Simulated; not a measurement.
## Calculated with an electronic-structure code: Bi2Au, single run

input.yaml:

```yaml
crystal:
  lattice:
    - [-0.05648447, 4.31447205, -0.02465109]
    - [6.71680392, -2.24189597, 0.11198005]
    - [1.20905701, 0.01567172, -5.58741067]
  atoms:
    - { symbol: Bi, position: [0.146089, 0.362208, 0.776588] }
    - { symbol: Bi, position: [0.735499, 0.675754, 0.285508] }
    - { symbol: Bi, position: [0.574898, 0.099862, 0.288776] }
    - { symbol: Bi, position: [0.444513, 0.896054, 0.835304] }
    - { symbol: Au, position: [0.245885, 0.428009, 0.221929] }
    - { symbol: Au, position: [0.837716, 0.555574, 0.802001] }
kpoints:
  mp_grid: { grid: [8, 4, 4], shift: [0.5, 0.0, 0.0] }
magnetization:
  spin_polarized: false
scf:
  occupations: { method: fermi_dirac }
hamiltonian:
  pseudopotentials: { kind: paw }
  xc: pbe
  hubbard: { sites: [{ species: Au, l: d, u_eff: 6.0 }], double_counting: amf }
basis:
  ecutwfc: 420
output:
  forces: true
  stress: true
  eigenvalues: true
```

Launch command:

```bash
dft run input.yaml --threads 1 --pin off --max-ram 2560MiB --backend cpu --events-out ev --progress --plain --runs-dir out
```

Origin of the cell: a known structure type with other elements, at an estimated volume, so it need not be a known compound.

The smearing width isn't typed, so it takes its default of 0.1 eV.

Output (shortened):

```
SCF iter   1: F=—  HF=-75888.975854 eV  Δρ=1.19e-1  dr2=5.29e1  defer=20
SCF iter   2: F=—  HF=-75881.279160 eV  Δρ=2.22e-2  dr2=2.32e0  defer=60
SCF iter   3: F=—  HF=-75881.054067 eV  Δρ=1.24e-2  dr2=8.54e-1  defer=79
SCF iter   4: F=—  HF=-75880.926241 eV  Δρ=2.59e-3  dr2=4.77e-2  defer=80
SCF iter   5: F=—  HF=-75880.917881 eV  Δρ=1.42e-3  dr2=7.30e-3  defer=78
SCF iter   6: F=—  HF=-75880.917103 eV  Δρ=5.78e-4  dr2=1.13e-3  defer=78
SCF iter   7: F=—  HF=-75880.917035 eV  Δρ=2.07e-4  dr2=1.19e-4  defer=78
SCF iter   8: F=—  HF=-75880.917040 eV  Δρ=6.91e-5  dr2=1.88e-5  defer=78
SCF iter   9: F=—  HF=-75880.917043 eV  Δρ=2.31e-5  dr2=1.93e-6  defer=78
SCF iter  10: F=—  HF=-75880.917044 eV  Δρ=8.10e-6  dr2=2.35e-7  defer=78
SCF iter  11: F=-75880.917044 eV  HF=-75880.917044 eV  Δρ=2.88e-6  dr2=3.25e-8
SCF 1 converged in 11 iterations: F = -75880.917044 eV  dr2 = 3.25e-8
SCF converged after 11 iterations
Free energy (F): -75880.917044 eV
Harris-Foulkes:  -75880.917044 eV  (|F-HF|=1.47e-9)
Internal energy: -75880.816314 eV  (E = F + TS)
E sigma→0 (E₀):  -75880.866679 eV
Entropy (-TS):   -0.100730 eV (-16.788 meV/atom)
Fermi energy:    13.447976 eV
--- Per-component energies (eV) ---
  E_band       = -966.008185
  E_kinetic    = 2436.945126
  E_local      = -11752.677509  (includes V_loc(G=0)·N_el)
  E_nonlocal   = 2387.502785
  E_hartree    = 4484.050364
  E_xc         = -1067.860296
  E_vxc        = -1136.491629  (∫ρ·V_xc dr)
  E_hubbard    = -0.029921  (on-site DFT+U / exact-exchange correction)
  E_vhub       = -0.059843  (the Hubbard potential's part of the band-sum identity)
  E_paw        = -62067.404932  (= ΣΔE_a)
  E_vpaw       = -1869.328665  (= ΣTr[D̂ρ^β])
  E_aug_tail   = 0.001090  (compensation charges beyond the density's cutoff)
  E_ewald      = -10301.343020
  E_smearing   = -0.100730  (= −TS)
  Σ components = -75880.917044   (vs F -75880.917044, Δ=0.00e0)
DFT+U double counting: amf (around mean field; hamiltonian.hubbard.double_counting)
--- Forces (eV/Å), atoms counted from 1 ---
  atom   1  Bi    -7.813328     7.768571     2.150184
  atom   2  Bi     4.895467     4.457470    -1.201337
  atom   3  Bi     0.323718     0.167142    -0.025322
  atom   4  Bi     0.099686     0.031992     0.327524
  atom   5  Au    -4.391781    -4.175315    -0.773893
  atom   6  Au     6.886230    -8.249850    -0.477147
  max |Σ_I F_I| component: 1.04e-5 eV/Å
--- Stress (GPa, compression-positive) ---
       20.339721      -3.432095      -3.532559
       -3.432095      25.019166      -1.757409
       -3.532559      -1.757409      10.010883
  P = ⅓ Tr σ = 18.4566 GPa (184.566 kbar)
Occupation matrices written to <dir>
```

Caveats: no spin-orbit coupling, though heavy elements are present; the given cell is far from equilibrium, with atoms too close or a volume far off.

It ran for 45 s on 1 thread of Intel(R) Xeon(R) 6975P-C (Granite Rapids), with other jobs on the host, peak memory 0.94 GiB, from the program's own first density.
